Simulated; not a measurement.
Here is an unrelaxed guess for MoW5.

```
Mo W
1.0
     2.91078    0.00000    0.00000
     0.00000    2.91078    0.00000
     0.00000    0.00000   12.34938
Mo W
1 5
Direct
  0.00000 0.00000 0.50000
  0.00000 0.00000 0.83333
  0.50000 0.50000 0.00000
  0.00000 0.00000 0.16667
  0.50000 0.50000 0.33333
  0.50000 0.50000 0.66667
```

The calculation used DFT PBE, scalar-relativistic, plane waves, PAW. Cutoff 420 eV; k points 6×6×2 on the computed 6-atom cell (Γ-centred); Gaussian smearing, width 0.10 eV; no spin polarisation.

Formation energies are uncorrected and refer to the elements' standard structures at the same level.

Q: Estimate its pressure, forces and energy as it stands.

A: The pressure is -15.3 GPa (the mean over three directions, positive in compression), the largest force is 0.06 eV/Å, and the energy is +0.54 eV/atom against the elements. The shortest distance is 2.91 Å.

Q: Is it a good guess?

A: A rough one: relaxing gains about 0.54 eV/atom (the start's value is from the coarse mesh, so the gain is rough) in 15 ionic steps and ends at 0.00 eV/atom on the finer mesh. The symmetry stays P4/mmm (No. 123). The volume per atom shrinks by 7.8 %, from 17.4 to 16.1 Å³. The shortest distance goes from 2.91 Å (Mo–W, Mo–Mo and W–W) to 2.75 Å (Mo–W). The ratio c/a of the conventional cell changes by a factor of 0.71. Conventional cell: a = 3.180 Å, c = 9.542 Å. Mo has 8 W at 2.75 Å, 2 W at 3.18 Å and 4 Mo at 3.18 Å; W on a site of symmetry 4mm has 8 W at 2.76 Å, 1 Mo at 3.18 Å and 5 W at 3.18–3.19 Å; around W on a site of symmetry 4/mmm lie 8 W at 2.76 Å and 6 W at 3.18–3.19 Å; 1 more site not described.

The last run used a 12×12×4 mesh (in the run's order of axes) for its 6-atom cell and Gaussian smearing of 0.10 eV. The k mesh leaves some 4 meV/atom of noise in the energy of each metallic cell. Spin–orbit coupling, which can matter for W, is left out. The relaxation can't lower the symmetry of the start, and the grade says only how near the guess is to its own end. A structure relaxed within its symmetry needn't be a true minimum.

Wall time of the runs with 6 atoms in the input, where recorded: PBE single point (2 runs), 7.9 to 32 s each; PBE cell relaxation (2 runs), 1.9 to 2.6 min each. They ran on one thread of AMD EPYC (Zen 3). Launch command: `dft run input.yaml --threads 1 --pin off --max-ram 2560MiB --backend cpu --events-out ev --progress --plain --runs-dir out`. This isn't a like-for-like benchmark. The hosts were shared with other jobs. The program was a development build.
